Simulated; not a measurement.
# Hg2O polymorphs, one row open

Computed with DFT PBE, scalar-relativistic, plane waves, PAW. All cells share a 420 eV cutoff and Γ-centred k meshes spaced about 0.3 Å⁻¹ or finer (0.25 for metals, 2π included). No spin polarisation.

These are static total energies at zero pressure. Rows are sorted by volume; energies count from the lowest form computed. Coordination counts O atoms around Hg (those within 1.25 times the shortest such distance or 1.15 times the sum of covalent radii; a plus sign parts nearer from farther groups; the shortest distance is added where it is long for a bond; a slash parts the counts of unlike sites). The table shows 5 of 6 forms computed.

```
row                             form    source  atoms       coordination  V (Å³/atom)  gap on mesh (eV)  ΔE (meV/atom)
  1  anti-cadmium iodide type, P-3m1  invented      3    Hg 3 from 2.5 Å         18.0                 0             85
  2                            P-4m2  invented      3               Hg 2         19.4                 0             80
  3                               C2  invented      3             Hg 1+1         22.5                 0              0
  4                             C2/m  invented      3               Hg 1         22.9              0.45              ?
  5                             Cmcm  invented      6  Hg 1 from 2.8 Å/2         28.2              0.89             14
```

The cell of row 4:

```
Hg O
1.0
     2.84196   -3.16664    0.00000
     2.84196    3.16664    0.00000
    -0.21517    0.00000    3.81159
Hg O
2 1
Direct
  0.30254 0.30254 0.31674
  0.69746 0.69746 0.68326
  0.00000 0.00000 0.00000
```

**Question.** How far above the lowest form does the open row lie?

**Answer.** 82 meV/atom, which puts it level, within the accuracy, with row 2 and level, within the accuracy, with row 1. Counting O atoms around Hg, row 4 has Hg 1 and the lowest form (row 3) has Hg 1+1.

An observed structure of this formula, if there is one, may be missing.

Weakly bound directions are ill-defined at this level, which has no dispersion term (C2, Cmcm, C2/m), and this can change margins and order among such cells. Spin–orbit coupling, which can matter for Hg, is left out. Kohn–Sham gaps at this level usually fall short of measured ones. The missing spin–orbit coupling can work the other way here. Cells relaxed within their symmetry can be saddle points. Some types were kept out of the candidates beforehand, so the set may lack a known form.

Timing: 13 of the runs behind this (2 unconverged or failed) lasted 6 s to 16 min of wall time each (median 1.7 min), on 1 to 3 threads of Arm Neoverse V1. Among them: PBE cell relaxation (10 runs, 3 to 6 atoms), 6 s to 15 min each on one thread; PBE phonon run, 16 min on 3 threads. Launch command of the longest: `dft run input.yaml --threads 3 --pin off --max-ram 7680MiB --backend cpu --events-out ev --progress --plain --runs-dir out`. This isn't a like-for-like benchmark. The hosts were shared, so the times are rough. The program was a development build.
